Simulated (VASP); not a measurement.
# MoS₂: self-consistent run

MoS₂, P6_3/mmc (no. 194), 6 atoms in the cell. MS2; PAW potentials Mo_sv, S (PBE set).

What the run is for: levels.

## Input

INCAR:
```
ALGO = Normal ; EDIFF = 1E-7
EFERMI = MIDGAP ; ENCUT = 690
GGA_COMPAT = F ; ISIF = 2
ISMEAR = 0 ; KPAR = 2
LASPH = T ; LCHARG = F
LMIXTAU = T ; LREAL = F
LWAVE = F ; METAGGA = MS2
NBANDS = 54 ; NELM = 120
PREC = Accurate ; SIGMA = 0.03
```

KPOINTS:
```
Automatic mesh
0
Gamma
  13 13 3
  0 0 0
```

POSCAR:
```
MoS2
1.0
    3.1690000000      0.0000000000      0.0000000000
   -1.5845000000      2.7444345046      0.0000000000
    0.0000000000      0.0000000000     12.3240000000
Mo S
2 4
Direct
    0.6666666667      0.3333333333      0.7500000000
    0.3333333333      0.6666666667      0.2500000000
    0.6666666667      0.3333333333      0.3770000000
    0.3333333333      0.6666666667      0.8770000000
    0.6666666667      0.3333333333      0.1230000000
    0.3333333333      0.6666666667      0.6230000000
```

Commands:
```
cat potpaw_PBE.64/Mo_sv/POTCAR potpaw_PBE.64/S/POTCAR > POTCAR
mpirun -np 2 vasp_std > vasp.out
```

## Result

- Pressure (GPa): 0.12
- Gap on the mesh (eV): 1.077
- Fermi level (eV): 7.852

Levels at the zone centre (eV from the valence top there):

| 1 | 2 | 3 |
|---|---|---|
| -1.127 | 0.000 | 2.362 |

The largest force is 0.215 eV/A.

VASP 6.6.1 took 1052 s on 2 cores (Intel Xeon 6975P-C (Granite Rapids)), a shared host.
